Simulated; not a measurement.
Below is a relaxed structure of YSc3O6. The cell was found from a structure generator's guess, not taken from experiment.

These are results of DFT PBE, scalar-relativistic, plane waves, PAW, not measurements. Cutoff 420 eV, Γ-centred mesh, Gaussian smearing, no spin polarisation.

```
CELL_PARAMETERS angstrom
3.20596 -1.64351 0.00000
3.20596 1.64351 0.00000
-1.06123 0.00000 11.41533
ATOMIC_POSITIONS crystal
Y 0.35023 0.35023 0.88013
Sc 0.36516 0.36516 0.37529
Sc 0.64235 0.64235 0.13933
Sc 0.63169 0.63169 0.62428
O 0.33645 0.33645 0.17934
O 0.32245 0.32245 0.66427
O 0.66947 0.66947 0.32449
O 0.65612 0.65612 0.81378
O 0.02281 0.02281 0.00632
O 0.99756 0.99756 0.49275
```

Energies over the elements count from the elements' standard structures at the same level (O₂ as a molecule), with no fitted energy shifts.

Question: Find its symmetry and describe it.

Answer: Cm (No. 8). Conventional cell: a = 6.412 Å, b = 3.287 Å, c = 11.465 Å, β = 95.3°. Y has 3 O at 2.16–2.17 Å, 3 O at 2.39–2.46 Å, 1 O at 2.66 Å, 2 Y at 3.29 Å, 6 Sc at 3.36–3.75 Å, 1 O at 3.44 Å and 4 Y at 3.60 Å; around Sc on its first site lie 6 O at 2.09–2.24 Å; Sc on its second site has 4 O at 2.06–2.11 Å, 2 O at 2.32 Å, 1 O at 2.99 Å, 5 Sc at 3.29–3.37 Å, 1 Y at 3.36 Å, 4 Sc at 3.60 Å, 1 O at 3.74 Å, 2 Y at 3.75 Å and 4 O at 3.88–3.91 Å; O on its first site is surrounded by 3 Sc at 2.06–2.09 Å and 1 Sc at 2.24 Å; 6 more sites not described.

Question: How far does it lie from the elements in energy?

Answer: −3.413 eV/atom. It lies below the elements, which doesn't yet make it stable against other compounds or structures.

Question: Is it a metal?

Answer: No, the gap on the 8×8×2 mesh is 3.45 eV.

The last run used an 8×8×2 mesh (in the run's order of axes) for its 10-atom cell and Gaussian smearing of 0.02 eV. Kohn–Sham gaps at this level usually fall short of measured ones. This cell was reached by moving the atoms of another relaxed cell at random and relaxing again, last within the group found; it had no such test of its own.

Wall time of the runs with 10 atoms in the input, where recorded: PBE single point, 5.8 s; PBE cell relaxation, 52 s. They ran on 4 threads of Intel Xeon at 2.7 GHz. Launch command: `dft run input.yaml --threads 4 --pin off --max-ram 8192MiB --backend cpu --events-out ev --progress --plain --runs-dir out`. The times give a sense of scale, and aren't a controlled comparison. The hosts were shared, and the program was a development build.
